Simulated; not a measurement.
Trial structures of GaSe2: starts and ends

Level of theory: DFT PBE, scalar-relativistic, plane waves, PAW. Settings: cutoff 420 eV, Γ-centred meshes spaced at most about 0.3 Å⁻¹, and about 0.25 Å⁻¹ or finer for metals (2π included), Gaussian smearing. No spin polarisation in the final relaxations.

Each guess was relaxed in cell and atoms at zero pressure, within the symmetry of its start. All energies are static (0 K, no zero-point motion). Coordination counts Se atoms around Ga (those within 1.25 times the shortest such distance or 1.15 times the sum of covalent radii, 1.27 where that leaves under three; a plus sign parts nearer from farther groups; the shortest distance is added where it exceeds 1.18 times the sum of covalent radii).

| guess | made from | start group | V start (Å³/atom) | end group | V end (Å³/atom) | coordination at the end | gap on mesh (eV) | E over the lowest end (meV/atom) |
| --- | --- | --- | --- | --- | --- | --- | --- | --- |
| 1 | VBr2 type | P-3m1 | 24.6 | P-3m1 | 26.5 | Ga 6 | 0 | 0 |
| 2 | LaPt2 type | Fd-3m | 23.7 | Fd-3m | 23.9 | Ga 12 from 3.4 Å | 0 | 484 |
| 3 | WSe2 type | P-6m2 | 33.4 | P-6m2 | 38.6 | Ga 6 | 0 | 184 |
| 4 | random cell | F-43m | 30.1 | F-43m | 24.8 | Ga 4+6 from 2.9 Å | 0 | 472 |
| 5 | K2Te type | Fm-3m | 32.0 | ? | ? | ? | ? | ? |

Guess 5 as it starts:

Space group Fm-3m (No. 225). a = 7.269 Å, b = 7.269 Å, c = 7.269 Å, α = 90.00°, β = 90.00°, γ = 90.00°
```
atom  site  symmetry       x       y       z
  Ga    4a      m-3m  0.0000  0.0000  0.0000
  Se    8c      -43m  0.2500  0.2500  0.7500
```

Q: Fill in the missing row: what does this guess relax into, and where does it rank?

A: It ends in the fluorite type, space group Fm-3m (No. 225), with a = 6.500 Å, 22.9 Å³/atom and no gap. It lies 0.37 eV/atom over the lowest end, above guess 3 and below guess 4. Counting Se atoms around Ga, this end has Ga 8 and the lowest (guess 1) has Ga 6.

```cif
data_structure
_symmetry_space_group_name_H-M 'P 1'
_symmetry_Int_Tables_number 1
_cell_length_a 4.5961
_cell_length_b 4.5961
_cell_length_c 4.5961
_cell_angle_alpha 60.000
_cell_angle_beta 60.000
_cell_angle_gamma 60.000
_cell_volume 68.65
loop_
_atom_site_label
_atom_site_type_symbol
_atom_site_fract_x
_atom_site_fract_y
_atom_site_fract_z
_atom_site_occupancy
Ga1 Ga 0.00000 0.00000 0.00000 1
Se1 Se 0.75000 0.75000 0.75000 1
Se2 Se 0.25000 0.25000 0.25000 1
```

The zero of energy is the elements' standard structures at the same level; no fitted shifts are applied.

Q: Is the lowest end bound against the elements?

A: Yes: its formation energy is −0.20 eV/atom. It lies below the elements, which doesn't yet make it stable against other compounds or structures.

The k mesh leaves some 4 meV/atom of noise in the energy of each metallic cell. No dispersion correction is applied, so the spacing and binding between layers, chains or molecules are poorly described (P-3m1, P-6m2), and this can change margins and order among such cells. In P-3m1, P-6m2, Fm-3m, F-43m an odd number of electrons in the primitive cell allows no gap without spin; a larger cell or a magnetic state could open one. A magnetic state wasn't ruled out in cells without spin, among them P-3m1, P-6m2, Fm-3m, Fd-3m. The reference form of Se is held partly by dispersion forces, which this level lacks. Cells relaxed within their symmetry can be saddle points. A lower structure may well exist outside this small set. Some types were kept out of the candidates beforehand, so the set may lack a known form.

Timing: 5 of the runs behind this (PBE cell relaxation; inputs of 3 to 6 atoms) took 60 s to 13 min of wall time each (median 2.9 min), on one thread of Intel Xeon at 2.5 GHz (Skylake/Cascade Lake). Launch command: `dft run input.yaml --threads 1 --pin off --max-ram 2560MiB --backend cpu --events-out ev --progress --plain --runs-dir out`. The hosts were shared with other jobs. The program was a development build.
